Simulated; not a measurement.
Level of theory: DFT PBE, scalar-relativistic, plane waves, PAW. Settings: cutoff 420 eV, Γ-centred meshes spaced at most about 0.3 Å⁻¹, and about 0.25 Å⁻¹ or finer for metals (2π included), Gaussian smearing. No spin polarisation.

Temperature and zero-point effects are left out.

Task: Which of these relaxed structures of Si3Ge2Pt is the lowest in energy?
A. Space group P4/mmm (No. 123), tetragonal, a = 3.574 Å, c = 9.724 Å. Around Si on a site of symmetry 4/mmm lie 4 Pt at 2.53 Å; Si on a site of symmetry 4mm is surrounded by 1 Pt at 2.39 Å and 1 Ge at 2.47 Å; Ge on its first site has 4 Ge at 2.53 Å; Pt has 6 Si at 2.39–2.53 Å; 1 more site not described.
B. Space group P6/mmm (No. 191), hexagonal, a = 4.776 Å, c = 5.571 Å. Si is surrounded by 4 Si at 2.39 Å and 4 Ge at 3.11 Å; around Ge lie 3 Ge at 2.76 Å, 3 Pt at 2.76 Å and 6 Si at 3.11 Å; around Pt lie 6 Ge at 2.76 Å.
C. Space group P6_3/mmc (No. 194), hexagonal, a = 3.610 Å, c = 18.529 Å. Si on a site of symmetry 3m is surrounded by 3 Pt at 2.50 Å, 3 Ge at 2.72 Å and 1 Si at 2.76 Å; Si on a site of symmetry -3m has 6 Ge at 2.57 Å; Ge has 6 Si at 2.57–2.72 Å; Pt is surrounded by 6 Si at 2.50 Å.
D. Space group P6/mmm (No. 191), hexagonal, a = 4.777 Å, c = 9.054 Å. Si on a site of symmetry 6mm is surrounded by 1 Si at 2.17 Å, 1 Pt at 2.35 Å and 6 Ge at 3.63 Å; around Si on a site of symmetry 6/mmm lie 2 Si at 2.17 Å; around Ge lie 3 Ge at 2.76 Å, 3 Pt at 2.76 Å and 6 Si at 3.63 Å; around Pt lie 2 Si at 2.35 Å and 6 Ge at 2.76 Å.
E. Space group Cmmm (No. 65), orthorhombic, a = 5.417 Å, b = 9.699 Å, c = 4.655 Å. Si on a site of symmetry m2m is surrounded by 1 Si at 2.41 Å, 1 Pt at 2.43 Å and 2 Si at 2.71 Å; Si on a site of symmetry mmm is surrounded by 2 Si at 2.41 Å, 4 Ge at 2.67 Å and 2 Pt at 2.71 Å; around Ge lie 2 Ge at 2.64–2.78 Å, 2 Si at 2.67 Å and 2 Pt at 2.71 Å; around Pt lie 2 Si at 2.43 Å, 2 Si at 2.71 Å and 4 Ge at 2.71 Å.

Result: C. The next of these, E, lies 0.35 eV/atom higher. E holds Si–Si units of three or more atoms (shortest 2.41 Å) and Ge–Ge chains (shortest 2.64 Å); B holds Si–Si nets (shortest 2.39 Å); A holds Ge–Ge nets (shortest 2.53 Å); D holds Si–Si units of three or more atoms (shortest 2.17 Å) (bonds between like non-metal atoms; other contacts aren't counted). All come from invented guesses. Shaken at random and relaxed again, C came back. Even the lowest of the cells shown lies +0.08 eV/atom against the elements.

These runs have no spin–orbit coupling, which can matter for Pt. Cells without such a test can be saddle points. Some candidate types were left out of the draw beforehand, so a known form may be missing.
